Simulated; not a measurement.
**B started on a Si site in diamond Si, 64 atoms, charge 0**

Method: DFT, PBEsol, PAW, plane waves.

Command:

```sh
dft run in.yaml --threads 32 --pin off --max-ram 171000MiB --runs-dir r --events-out ev --progress --plain --backend cuda --devices 0,
```

The input less its lattice and atoms (starting moments on atoms near the defect: 1 μB in all):

```yaml
crystal:
  symmetry: { detect: false }
kpoints:
  mp_grid: { grid: [1, 1, 1], shift: [0.25, 0.25, 0.25] }
hamiltonian:
  xc: pbesol
magnetization:
  spin_polarized: true
scf:
  occupations: { method: fermi_dirac, width: 0.01 }
relax:
  f_tol: 0.03
  max_steps: 80
  escape_saddle: false
  adjacent_minimum: "off"
output:
  forces: true
  eigenvalues: true
  populations: true
```

Start:

```
Si B
1.0
    10.86558    0.00000    0.00000
     0.00000   10.86558    0.00000
     0.00000    0.00000   10.86558
Si B
63 1
Direct
  0.00004 0.00075 0.00218
  0.99860 0.00144 0.49928
  0.00357 0.50042 0.00178
  0.00104 0.49882 0.50512
  0.50293 0.00105 0.00215
  0.49794 0.00078 0.50212
  0.49980 0.49721 0.00004
  0.12147 0.12707 0.12709
  0.12597 0.12335 0.62404
  0.12509 0.62373 0.12452
  0.12461 0.62535 0.62610
  0.62708 0.12361 0.12589
  0.62702 0.12682 0.62596
  0.62548 0.62591 0.12756
  0.62548 0.62846 0.62494
  0.25105 0.25117 0.00149
  0.24985 0.25021 0.50063
  0.24918 0.74495 0.99606
  0.24961 0.75419 0.49961
  0.74897 0.24737 0.99892
  0.75092 0.25139 0.49953
  0.75071 0.75160 0.00081
  0.74897 0.74806 0.49904
  0.37379 0.37691 0.12683
  0.37584 0.37268 0.62212
  0.37407 0.87346 0.12277
  0.37509 0.87644 0.62498
  0.87586 0.37385 0.12543
  0.87348 0.37248 0.62450
  0.87290 0.87406 0.12650
  0.87549 0.87616 0.62543
  0.25518 0.00138 0.25344
  0.24849 0.00198 0.75244
  0.24798 0.50004 0.24817
  0.25136 0.50142 0.74748
  0.75217 0.99683 0.24901
  0.74853 0.00276 0.75208
  0.75194 0.50325 0.25181
  0.74609 0.49774 0.74874
  0.37373 0.12627 0.37578
  0.37569 0.12187 0.87543
  0.37442 0.62162 0.37335
  0.37600 0.62479 0.87709
  0.87471 0.12557 0.37288
  0.87528 0.12477 0.87592
  0.87554 0.62636 0.37364
  0.87328 0.62491 0.87197
  0.00192 0.25131 0.24905
  0.99999 0.25362 0.74639
  0.00277 0.74891 0.25401
  0.00011 0.74916 0.75019
  0.49795 0.25212 0.25130
  0.49959 0.24867 0.75294
  0.50041 0.74824 0.25051
  0.50226 0.74947 0.74945
  0.12372 0.37530 0.37504
  0.12430 0.37507 0.87773
  0.12451 0.87323 0.37533
  0.12360 0.87368 0.87348
  0.62411 0.37431 0.37751
  0.62663 0.37754 0.87369
  0.62760 0.87484 0.37421
  0.62450 0.87334 0.87455
  0.50156 0.49948 0.49819
```

Steps:

```csv
step,energy less the first (eV),largest force component (eV/Å)
start,0.000,1.789
1,-1.578,0.786
2,-1.847,0.279
3,-1.871,0.022
4,-1.871,0.022
```

A structure on the way, about -1.58 eV from the start:

```xyz
64
Lattice="10.8656 0.0000 0.0000 0.0000 10.8656 0.0000 0.0000 0.0000 10.8656" Properties=species:S:1:pos:R:3 pbc="T T T"
Si    0.0044    0.0030    0.0163
Si   10.8578    0.0079    5.4307
Si    0.0141    5.4405    0.0036
Si    0.0042    5.4314    5.4602
Si    5.4510   10.8643    0.0129
Si    5.4298    0.0080    5.4451
Si    5.4351    5.4205    0.0075
Si    1.3507    1.3682    1.3771
Si    1.3687    1.3610    6.7797
Si    1.3657    6.7753    1.3627
Si    1.3671    6.7940    6.7982
Si    6.7891    1.3602    1.3724
Si    6.8007    1.3744    6.7999
Si    6.7922    6.7906    1.3824
Si    6.6856    6.7033    6.6840
Si    2.7276    2.7251    0.0064
Si    2.7446    2.7450    5.4475
Si    2.7178    8.1203   10.8437
Si    2.7416    8.1461    5.4150
Si    8.1436    2.7088   10.8611
Si    8.1278    2.7460    5.4108
Si    8.1518    8.1505   10.8636
Si    8.1177    8.1161    5.4418
Si    4.0732    4.0845    1.3813
Si    4.1750    4.1554    6.6799
Si    4.0744    9.4883    1.3564
Si    4.0786    9.5077    6.7928
Si    9.5039    4.0763    1.3662
Si    9.4879    4.0638    6.7877
Si    9.4993    9.4950    1.3699
Si    9.4973    9.5082    6.7813
Si    2.7466    0.0062    2.7349
Si    2.7119    0.0109    8.1601
Si    2.7342    5.4519    2.7376
Si    2.7566    5.4293    8.1084
Si    8.1540   10.8487    2.7160
Si    8.1444    0.0080    8.1565
Si    8.1412    5.4359    2.7510
Si    8.0985    5.4360    8.1136
Si    4.0754    1.3719    4.0840
Si    4.0850    1.3477    9.5124
Si    4.1690    6.6715    4.1772
Si    4.0912    6.7838    9.5080
Si    9.5013    1.3660    4.0715
Si    9.5107    1.3566    9.5118
Si    9.5062    6.7915    4.0812
Si    9.4909    6.7729    9.4876
Si    0.0078    2.7299    2.7162
Si    0.0014    2.7373    8.1321
Si    0.0192    8.1417    2.7407
Si   10.8546    8.1448    8.1425
Si    5.4449    2.7550    2.7539
Si    5.4163    2.7363    8.1361
Si    5.4198    8.1143    2.7445
Si    5.4597    8.1207    8.1169
Si    1.3600    4.0809    4.0840
Si    1.3664    4.0837    9.5132
Si    1.3644    9.4988    4.0876
Si    1.3484    9.4942    9.5014
Si    6.6881    4.1753    4.1946
Si    6.7917    4.0882    9.4981
Si    6.7919    9.4972    4.0798
Si    6.7785    9.4922    9.4989
B     5.4443    5.4444    5.4191
```

End:

```xyz
64
Lattice="10.8656 0.0000 0.0000 0.0000 10.8656 0.0000 0.0000 0.0000 10.8656" Properties=species:S:1:pos:R:3 pbc="T T T"
Si    0.0048    0.0022    0.0050
Si    0.0026    0.0019    5.4345
Si    0.0031    5.4342   10.8650
Si    0.0034    5.4350    5.4351
Si    5.4353    0.0012   10.8648
Si    5.4363    0.0025    5.4353
Si    5.4367    5.4348    0.0014
Si    1.3614    1.3592    1.3657
Si    1.3785    1.3775    6.7891
Si    1.3764    6.7845    1.3833
Si    1.3675    6.7913    6.7976
Si    6.7850    1.3747    1.3829
Si    6.7927    1.3658    6.7978
Si    6.7913    6.7897    1.3746
Si    6.6212    6.6193    6.6292
Si    2.7261    2.7239    0.0007
Si    2.7717    2.7702    5.4569
Si    2.7205    8.1510    0.0013
Si    2.7677    8.1029    5.4182
Si    8.1524    2.7184    0.0014
Si    8.1036    2.7662    5.4178
Si    8.1490    8.1470   10.8607
Si    8.0968    8.0962    5.4457
Si    4.0763    4.0737    1.3809
Si    4.2352    4.2339    6.6420
Si    4.0784    9.4868    1.3836
Si    4.0701    9.4965    6.7975
Si    9.4877    4.0776    1.3831
Si    9.4976    4.0684    6.7974
Si    9.5049    9.5032    1.3621
Si    9.4816    9.4813    6.7826
Si    2.7266    0.0051    2.7240
Si    2.7193    0.0043    8.1497
Si    2.7705    5.4626    2.7686
Si    2.7697    5.4210    8.0984
Si    8.1500    0.0021    2.7205
Si    8.1499   10.8625    8.1470
Si    8.1045    5.4184    2.7655
Si    8.0967    5.4464    8.0937
Si    4.0795    1.3729    4.0826
Si    4.0809    1.3777    9.4914
Si    4.2321    6.6399    4.2404
Si    4.0728    6.7890    9.5033
Si    9.4878    1.3766    4.0843
Si    9.5085    1.3525    9.5119
Si    9.4973    6.7874    4.0794
Si    9.4823    6.7750    9.4880
Si    0.0044    2.7246    2.7232
Si    0.0060    2.7198    8.1501
Si    0.0043    8.1512    2.7210
Si   10.8614    8.1485    8.1459
Si    5.4648    2.7703    2.7688
Si    5.4201    2.7676    8.0978
Si    5.4180    8.1028    2.7649
Si    5.4484    8.0974    8.0933
Si    1.3738    4.0758    4.0824
Si    1.3814    4.0797    9.4916
Si    1.3796    9.4875    4.0849
Si    1.3540    9.5043    9.5112
Si    6.6421    4.2314    4.2408
Si    6.7899    4.0683    9.5034
Si    6.7877    9.4945    4.0792
Si    6.7784    9.4808    9.4882
B     5.4283    5.4286    5.4205
```

The calculation finished and met its thresholds.

Time: 8.4 s of wall time on one NVIDIA GB300 with 32 processor threads, on a host shared with other runs; peak host memory 2 GiB.

Task: How much energy did the relaxation gain, and which atom moved most?

Result: 1.87 eV in 4 steps, from a start with small random displacements; atom 15 (Si) moved 0.32 Å, the median atom 0.04 Å (drift of the whole cell removed).

The moment started at 1 μB and ended at 0.7 μB; no other spin state is shown. The one k point has no symmetry partners, which can distort the end along one axis.
